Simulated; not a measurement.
All numbers below come from DFT PBE, scalar-relativistic, plane waves, PAW. Settings: cutoff 420 eV, Γ-centred meshes spaced at most about 0.3 Å⁻¹, and about 0.25 Å⁻¹ or finer for metals (2π included), Gaussian smearing. No spin polarisation in the final relaxations.

Temperature and zero-point effects are left out.

Two forms of GaB₃Sb₄ were relaxed alike.

1.

```
Ga B Sb
1.0
     3.84680    0.00000    0.00000
    -1.92340    3.33143    0.00000
     0.00000    0.00000   12.97737
Ga B Sb
1 3 4
Direct
  0.66667 0.33333 0.25598
  0.66667 0.33333 0.75032
  0.33333 0.66667 0.98410
  0.33333 0.66667 0.51625
  0.66667 0.33333 0.46020
  0.66667 0.33333 0.92786
  0.33333 0.66667 0.16095
  0.33333 0.66667 0.69415
```

2.

```
Ga B Sb
1.0
     5.51475    0.00000    0.00000
     0.00000    5.51475    0.00000
     0.00000    0.00000    5.51475
Ga B Sb
1 3 4
Direct
  0.00000 0.00000 0.00000
  0.00000 0.50000 0.50000
  0.50000 0.00000 0.50000
  0.50000 0.50000 0.00000
  0.26497 0.26497 0.73503
  0.26497 0.73503 0.26497
  0.73503 0.26497 0.26497
  0.73503 0.73503 0.73503
```

Question: Which would you expect to be lower, and how large is the difference?

Answer: Cell 1 is lower, by 6 meV/atom. Cell 1 has Ga and B ordered on wurtzite sites, space group P3m1 (No. 156), 20.8 Å³/atom and no gap on its mesh; cell 2 has Ga and B ordered on zinc blende sites, space group P-43m (No. 215), 21.0 Å³/atom and no gap. Counting Sb atoms around B and Ga (those within 1.25 times the shortest such distance or 1.15 times the sum of covalent radii), cell 1 and cell 2 both have Ga 4, B 4. Even the lower one lies +0.37 eV/atom against the reference forms of the elements (uncorrected), so neither is stable at this level. Both come from invented guesses.

For metals, differences of a few meV/atom aren't resolved. These runs have no spin–orbit coupling, which can matter for Sb. The zero gap of P-43m may come from the functional, which often closes small gaps, or the cell may be a true semimetal. Cells relaxed within their symmetry can be saddle points.

Of two of the runs behind this (PBE cell relaxation; inputs of 8 atoms), the shorter took 3.1 min of wall time and the longer 4.5 min, on one thread of Arm Neoverse V1. Launch command: `dft run input.yaml --threads 1 --pin off --max-ram 2560MiB --backend cpu --events-out ev --progress --plain --runs-dir out`. The hosts were shared, so the times are rough. The program was a development build.
